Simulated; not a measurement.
# CaMg2N2: structure and electronic properties

Aim: for CaMg2N2, relax cell and atoms, see whether it has a gap, which orbitals make up the states near it and how charge is shared and locate the band edges and the effective masses.

Method: DFT r2SCAN, scalar-relativistic, plane waves, PAW.

### 1 Starting point

It takes space group P-3m1 (No. 164, trigonal). Conventional cell: a = 3.537 Å, b = 3.537 Å, c = 6.059 Å, α = 90.00°, β = 90.00°, γ = 120.00°. Ca (site symmetry -3m) has 6 N at 2.61 Å and 6 Mg at 2.99 Å as nearest neighbours. Mg (site symmetry 3m) is surrounded by 4 N at 2.12 to 2.26 Å. N (site symmetry 3m) is surrounded by 4 Mg at 2.12 to 2.26 Å and 3 Ca at 2.61 Å.

As a file:

```
Ca Mg N
1.0
     3.53666    0.00000    0.00000
    -1.76833    3.06284    0.00000
     0.00000    0.00000    6.05851
Ca Mg N
1 2 2
Direct
  0.00000 0.00000 0.50000
  0.33333 0.66667 0.85991
  0.66667 0.33333 0.14009
  0.33333 0.66667 0.23251
  0.66667 0.33333 0.76749
```

The structure comes from the Materials Project (structure only).

(A quick probe on a coarse mesh, which set the mesh and smearing, is not shown.)

### 3 Full relaxation

input.yaml

```yaml
crystal:
  lattice:
    - [3.5366577909, 0.0, 0.0]
    - [-1.7683288954, 3.0628354914, 0.0]
    - [0.0, 0.0, 6.05850889]
  atoms:
    - { symbol: Ca, position: [0.0, 0.0, 0.5] }
    - { symbol: Mg, position: [0.33333333, 0.66666667, 0.8599052] }
    - { symbol: Mg, position: [0.66666667, 0.33333333, 0.1400948] }
    - { symbol: "N", position: [0.33333333, 0.66666667, 0.23250568] }
    - { symbol: "N", position: [0.66666667, 0.33333333, 0.76749432] }
basis:
  ecutwfc: 500
kpoints:
  mp_grid: { grid: [9, 9, 4] }
hamiltonian:
  xc: r2scan
scf:
  occupations: { method: gaussian, width: 0.02 }
output:
  forces: true
  stress: true
  eigenvalues: true
  write_density: true
  write_potential: true
  elf: true
  volumetric_format: npy
relax:
  adjacent_minimum: "off"
  f_tol: 0.005
  max_steps: 80
  cell: { stress_tol: 0.05 }
```

Run with:

```console
> dft run input.yaml --threads 1 --pin off --max-ram 2560MiB --backend cpu --events-out ev --progress --plain --runs-dir out
```

The session goes on with these runs: bands, states and charges; seeking the band edges over the whole zone; levels beside the edges.

What does the calculation give? Wanted: relaxed cell; volume; formation energy; gap; Bader charges; gap over the zone; valence top, conduction bottom; hole masses; electron masses.

**Answer**, as computed:

```
                                                               quantity                                                                       value
                                                           relaxed cell  a = 3.530 Å, b = 3.530 Å, c = 6.055 Å, α = 90.00°, β = 90.00°, γ = 120.00°
                                                   space group (0.01 Å)                                                             P-3m1 (No. 164)
                                                                 volume                                                               13.07 Å³/atom
formation energy (elements from runs with the same settings, not shown)                                                               -0.98 eV/atom
                                                                    gap                                                 2.77 eV, direct on the path
                                                          Bader charges                                               Ca +1.43, Mg +1.64, N -2.36 e
                                                      gap over the zone                                                             2.77 eV, direct
                          valence top, conduction bottom (fractional k)                                (0.000, 0.000, 0.000), (0.000, 0.000, 0.000)
                                                            hole masses                                0.21 to 1.89 m0 along the directions sampled
                                                        electron masses                                0.21 to 0.27 m0 along the directions sampled
```

Relaxation left the volume within 0.5 % of the start. The gap is 2.77 eV, with the valence top at Γ and the conduction bottom at Γ on the path. Of the projected weight, the top eV of the valence band is N 2p (99 %). Bader charges of up to 2.4 e point to largely ionic bonding. ELF agrees: its highest values form a closed shell around N. The curvatures give 0.21 to 0.27 m0 for electrons and 0.21 to 1.89 m0 for holes. These cover the sampled directions only.

Timing: 5 of the runs behind this (inputs of 5 atoms) needed 10 s to 1.7 min of wall time each (median 32 s), on one thread of Arm Neoverse N1. Among them: r2SCAN single point (2 runs), 10 s to 1.7 min each; r2SCAN cell relaxation, 80 s. This isn't a like-for-like benchmark. The hosts were shared, so the times are rough. The program was a development build.
